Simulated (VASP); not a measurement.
Set up this calculation in VASP 6.6.1, as the native input.

```
Task                   : single point
Functional             : PBE
Dispersion             : D3(BJ)
Potentials or basis    : VASP PAW PBE potentials, release 64 (Zr_sv, N)
Cutoff                 : 520 eV
k mesh                 : 12 × 12 × 1
Occupations            : gaussian, width 0.1 eV
Spin                   : no spin polarisation
Dipole correction      : yes
Further INCAR settings : ALGO = Fast; EDIFF = 1e-06; NBANDS = 38
```

The structure of Zr2N lies in POSCAR:

```
Zr2N
1.0
    3.2174033418      0.0000000000      0.0000000000
   -1.6087016709      2.7863530283      0.0000000000
    0.0000000000      0.0000000000     22.4910054321
Zr N
4 2
Direct
    0.3333333333      0.6666666667      0.3110355710
    0.6666666667      0.3333333333      0.2000799837
    0.6666666667      0.8333333333      0.6087324763
    0.3333333333      1.1666666667      0.4977768891
    0.0000000000      0.0000000000      0.2555577773
    1.0000000000      1.5000000000      0.5532546827
```

The cell was built by a generator and needn't be a form met in nature.

The cell isn't the ideal one: upper layer slid by (0/6, 3/6) of the cell.

These files were run (other wordings do the same):

INCAR

```
PREC = Accurate
ENCUT = 520
EDIFF = 1E-6
ISMEAR = 0
SIGMA = 0.1
LREAL = False
LASPH = True
NELM = 100
ALGO = Fast
ISIF = 2
LWAVE = False
LCHARG = True
LDIPOL = True
IDIPOL = 3
DIPOL = 0.5 0.5 0.404
GGA = PE
IVDW = 12
LELF = True
LVHAR = True
LVACPOTAV = True
NBANDS = 38
```

KPOINTS

```
Automatic mesh
0
Gamma
  12 12 1
```

Potentials or basis: VASP PAW PBE potentials, release 64 (Zr_sv, N).

Command:

```console
$ cat potpaw_PBE.64/Zr_sv/POTCAR potpaw_PBE.64/N/POTCAR > POTCAR
$ mpirun -np 1 vasp_std > vasp.out
```

Results of the run:

```yaml
Largest_force: 1.079 eV/Å
Band_gap_on_the_k_mesh: none (metal or under the smearing width)
Dispersion_energy_per_atom: -0.313 eV
Work_function_of_the_upper_face: 4.48 eV
Work_function_of_the_lower_face: 4.48 eV
```

Wall time 8.7 min on 1 thread of Intel(R) Xeon(R) Platinum 8488C (Sapphire Rapids) (shared host), peak memory 0.44 GiB.
